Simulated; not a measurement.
Input

```yaml
crystal:
  lattice:
    - [0.0, 2.2652212441, 2.2652212441]
    - [2.2652212441, 0.0, 2.2652212441]
    - [2.2652212441, 2.2652212441, 0.0]
  atoms:
    - { symbol: Hf, position: [0.0, 0.0, 0.0] }
hamiltonian:
  xc: rpbe
  pseudopotentials:
    kind: paw
    paw:
      Hf: "pseudopotentials/Hf.paw"
basis:
  ecutwfc: 420
  fft_grid_basis: typed
kpoints:
  mp_grid: { grid: [20, 20, 20], shift: [0, 0, 0] }
magnetization:
  spin_polarized: false
scf:
  occupations: { method: fermi_dirac, width: 0.1 }
output:
  write_density: true
  write_potential: true
  elf: true
  volumetric_format: npy
```

Terminal output

```
Engine: dft, aarch64-unknown-linux-gnu
Pseudopotentials: kind: paw
Pseudopotential: Hf, paw, valence charge 26, recommended cutoff 420 eV (normal) 
Functional definition: RPBE
  parameter kappa = 0.804
  parameter beta = 0.06672455060314922
  exchange = rpbe_x(kappa = kappa, mu = beta*pi^2/3)
  correlation = pbe_c(beta = beta)
Crystal: 1 atoms, lattice volume = 23.247 Å³
Basis set: ecut = 420 eV, 459 PW (Γ)
Bands: 17, of which v1, the nominal top of the filled ones, is band 13 counted from 1 (12 counted from 0)
Symmetry: 48 space group operations
Space group: Fm-3m (ITA 225), of the structure as read, at distance tolerance 2.9e-5 Å
k-points: 256 of 8000
Non-local potential: Hf, projectors of the file, l = 0: 3, l = 1: 2, l = 2: 2, l = 3: 3
PAW form: soft (Blöchl's): semilocal exchange-correlation on the pseudo side does not see the compensation charge
PAW frozen core: Hf, regenerated for the run's functional, and the local potential with it (the file was generated under x = pbe(κ = 0.804, μ = 0.2195149727645171), c = pbe(β = 0.06672455060314922))
PAW one-centre angular grid: Hf, 590 points (default); XC on 64 Gauss nodes
Initial density: superposition of atomic densities (neutral atoms: chi_scale 0, normalization atom), corrected by the library's trained network
Initial wavefunctions: pseudopotential atomic-orbital guess
Functional: x = rpbe, c = pbe(β = 0.06672455060314922)
SCF iter   1: F=—  HF=-15733.741631 eV  |F-HF|=—  |Δ(HF+E_count)|=         —  Δρ=3.24e-3  dr2=1.15e-3  ethr=1.77e-3  ⟨swp⟩=4.7  Hψ=18302  notcnv=0
SCF iter   2: F=—  HF=-15733.741972 eV  |F-HF|=—  |Δ(HF+E_count)|=   3.41e-4  Δρ=2.05e-3  dr2=5.30e-4  ethr=4.44e-6  ⟨swp⟩=2.4  Hψ=9148  notcnv=0
SCF iter   3: F=—  HF=-15733.742307 eV  |F-HF|=—  |Δ(HF+E_count)|=   3.36e-4  Δρ=6.07e-4  dr2=4.95e-5  ethr=2.04e-6  ⟨swp⟩=2.1  Hψ=6959  notcnv=0
SCF iter   4: F=—  HF=-15733.742215 eV  |F-HF|=—  |Δ(HF+E_count)|=   9.23e-5  Δρ=2.32e-4  dr2=8.57e-6  ethr=1.91e-7  ⟨swp⟩=2.3  Hψ=7902  notcnv=0
SCF iter   5: F=—  HF=-15733.742215 eV  |F-HF|=—  |Δ(HF+E_count)|=   1.65e-7  Δρ=6.25e-5  dr2=2.58e-7  ethr=3.30e-8  ⟨swp⟩=2.1  Hψ=6980  notcnv=0
SCF iter   6: F=—  HF=-15733.742215 eV  |F-HF|=—  |Δ(HF+E_count)|=   4.07e-7  Δρ=2.17e-5  dr2=4.20e-8  ethr=3.85e-10  ⟨swp⟩=4.6  Hψ=16535  notcnv=0
SCF iter   7: F=-15733.742215 eV  HF=-15733.742215 eV  |F-HF|=1.66e-8  |Δ(HF+E_count)|=   1.61e-8  Δρ=7.52e-6  dr2=8.08e-9  ethr=1.62e-10  ⟨swp⟩=3.5  Hψ=12215  notcnv=0
SCF 1 converged in 7 iterations: F = -15733.742215 eV  dr2 = 8.08e-9
SCF converged after 7 iterations
Free energy (F): -15733.742215 eV
Harris-Foulkes:  -15733.742215 eV  (|F-HF|=1.66e-8)
Internal energy: -15733.692123 eV  (E = F + TS)
E sigma→0 (E₀):  -15733.717169 eV
Entropy (-TS):   -0.050092 eV (-50.092 meV/atom)
Fermi energy:    19.009417 eV
--- Per-component energies (eV) ---
  E_band       = 15.197797
  E_kinetic    = 422.961235
  E_local      = -5170.238776  (includes V_loc(G=0)·N_el)
  E_nonlocal   = -1246.171025
  E_hartree    = 2425.036762
  E_xc         = -300.052031
  E_vxc        = -265.395723  (∫ρ·V_xc dr)
  E_paw        = -6939.498868  (= ΣΔE_a)
  E_vpaw       = 1423.974775  (= ΣTr[D̂ρ^β])
  E_aug_tail   = -0.000001  (compensation charges beyond the density's cutoff)
  E_ewald      = -4925.543443
  E_core_change = -0.185977  (= ΣΔE_core)
  E_smearing   = -0.050092  (= −TS)
  E_closure    = -0.000000  (closes the sum)
  Σ components = -15733.742215   (vs F -15733.742215, Δ=0.00e0)
--- Band table (eV; the first three rows and the last of 256) ---
  k-point 0: bands = ["-42.8545", "-11.1532", "-11.1532", "-11.1532", "7.1965", "7.2127", "7.2127", "7.2127", "7.2782", "7.2782", "7.2782", "11.9302", "20.4075", "20.4075", "20.4075", "23.0818", "23.0818"]
  k-point 1: bands = ["-42.8533", "-11.1716", "-11.1556", "-11.1556", "7.1976", "7.2124", "7.2135", "7.2135", "7.2767", "7.2767", "7.2783", "12.0138", "20.3204", "20.4489", "20.4489", "23.0371", "23.0371"]
  k-point 2: bands = ["-42.8496", "-11.2246", "-11.1624", "-11.1624", "7.2007", "7.2119", "7.2160", "7.2160", "7.2722", "7.2722", "7.2785", "12.2596", "20.0856", "20.5603", "20.5603", "22.9286", "22.9286"]
  k-point 255: bands = ["-42.7855", "-11.6178", "-11.6178", "-11.4187", "7.2226", "7.2226", "7.2268", "7.2406", "7.2406", "7.2431", "7.2670", "17.3178", "18.6152", "18.6152", "21.4376", "25.6655", "27.6325"]
```

Cost: the run behind this needed 4.1 s on 2 threads of Arm Neoverse V1. The host was shared, and the program was a development build.
